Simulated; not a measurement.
**Cd3TeSe2: balancing the decomposition**

Level of theory: DFT PBE, scalar-relativistic, plane waves, PAW. All cells share a 420 eV cutoff and Γ-centred k meshes spaced at most about 0.3 Å⁻¹ (about 0.25 or finer for metals, 2π included). No spin polarisation.

The zero of energy is the elements' standard structures at the same level; no fitted shifts are applied.

These are static total energies at zero pressure. For metals, differences of a few meV/atom aren't resolved. Spin–orbit coupling, which can matter for Te, is left out. The reference forms of Se and Te are held partly by dispersion forces, which this level lacks.

A trial structure of Cd3TeSe2 (reached from: Te and Se ordered on wurtzite sites; relaxed: space group P3m1 (No. 156), a = 4.482 Å, c = 21.964 Å) has a formation energy of -0.560 eV/atom. At its composition the lowest mixture among the elements and 9 reference phases computed alike (others may be missing) consists of these:

```
       phase             source  ΔE_f (eV/atom)
CdSe (F-43m)  Materials Project          -0.633
CdTe (F-43m)                COD          -0.464
```

Task: Write the balanced decomposition and find its energy per atom, per formula unit and per mole of formula units.

Result: Balancing Cd, Te and Se gives Cd3TeSe2 → 2 CdSe + CdTe. The left side holds 6 atoms, and the products take 4/6 (CdSe) and 2/6 (CdTe) of them. The mixture therefore lies at 4/6 × (-0.633) + 2/6 × (-0.464) = -0.577 eV/atom. The reaction energy is -0.577 − (-0.560) = -0.017 eV/atom. Times 6 atoms that is -0.102 eV per Cd3TeSe2, and times 96.485 it is -10 kJ per mole of Cd3TeSe2. Decomposition is downhill, so the trial structure is unstable against this mixture. A margin this small is within the errors of the functional.
